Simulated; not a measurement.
Level of theory: DFT PBE, scalar-relativistic, plane waves, PAW. All cells share a 420 eV cutoff and Γ-centred k meshes spaced at most about 0.3 Å⁻¹ (2π included). No spin polarisation.

All energies are static (0 K, no zero-point motion).

Two relaxed structures of BeZn3Se4:

A.

```cif
data_structure
_symmetry_space_group_name_H-M 'P-43m'
_symmetry_Int_Tables_number 215
_cell_length_a 5.5919
_cell_length_b 5.5919
_cell_length_c 5.5919
_cell_angle_alpha 90.000
_cell_angle_beta 90.000
_cell_angle_gamma 90.000
_cell_volume 174.86
loop_
_atom_site_label
_atom_site_type_symbol
_atom_site_symmetry_multiplicity
_atom_site_Wyckoff_symbol
_atom_site_fract_x
_atom_site_fract_y
_atom_site_fract_z
_atom_site_occupancy
Be1 Be 1 a 0.00000 0.00000 0.00000 1
Zn1 Zn 3 c 0.00000 0.50000 0.50000 1
Se1 Se 4 e 0.23557 0.23557 0.76443 1
```

B.

```cif
data_structure
_symmetry_space_group_name_H-M 'P-4m2'
_symmetry_Int_Tables_number 115
_cell_length_a 3.9407
_cell_length_b 3.9407
_cell_length_c 11.2826
_cell_angle_alpha 90.000
_cell_angle_beta 90.000
_cell_angle_gamma 90.000
_cell_volume 175.21
loop_
_atom_site_label
_atom_site_type_symbol
_atom_site_symmetry_multiplicity
_atom_site_Wyckoff_symbol
_atom_site_fract_x
_atom_site_fract_y
_atom_site_fract_z
_atom_site_occupancy
Be1 Be 1 d 0.00000 0.00000 0.50000 1
Zn1 Zn 1 a 0.00000 0.00000 0.00000 1
Zn2 Zn 2 f 0.50000 0.50000 0.26187 1
Se1 Se 2 g 0.50000 0.00000 0.13096 1
Se2 Se 2 g 0.00000 0.50000 0.39394 1
```

Problem. Which would you expect to be lower, and how large is the difference?

Solution. A is lower, by 5 meV/atom. A has Be and Zn ordered on zinc blende sites, space group P-43m (No. 215), 21.9 Å³/atom and a gap of 1.76 eV on its mesh; B has Be and Zn ordered on zinc blende sites, space group P-4m2 (No. 115), 21.9 Å³/atom and a gap of 1.63 eV. In A, Be has 4 Se at 2.28 Å; Zn has 4 Se at 2.47 Å; Se has 1 Be at 2.28 Å and 3 Zn at 2.47 Å. In B, Be has 4 Se at 2.31 Å; Zn on a site of symmetry -4m2 is surrounded by 4 Se at 2.46 Å; Se on its first site is surrounded by 4 Zn at 2.46 Å; 2 more sites not described. Both come from invented guesses. The lowest form computed isn't among them: it has Be and Zn ordered on zinc blende sites, space group I-42m (No. 121), 21.8 Å³/atom and lies 7 meV/atom below the best shown.

Kohn–Sham gaps at this level usually fall short of measured ones. Cells relaxed within their symmetry can be saddle points. Some structure types and database cells were kept out of the candidates from the start, so a known form may be missing.

The preference for A is small and fits a bond-length mismatch between cations sharing one tetrahedral network. Be is much smaller than Zn, so Be–Se bonds are stretched in a Zn-rich lattice. In A every Se has one Be and three Zn neighbours and can move straight towards Be, giving Be–Se bonds of 2.28 Å. In B the Se atoms next to Be each bridge two of them, so a shift towards one is partly a shift away from the other, and the bonds stay at 2.31 Å. Volume hardly differs, so the gain probably lies in this internal relaxation rather than in packing. The still lower I-42m form suggests that cation order beyond a single Be–Se bond matters too.

Splittings this small are easily outweighed by configurational entropy at usual growth temperatures, so a disordered zinc blende alloy is a likely product. Whether any of these orderings resists separation into BeSe and ZnSe is not settled by comparing them with each other.
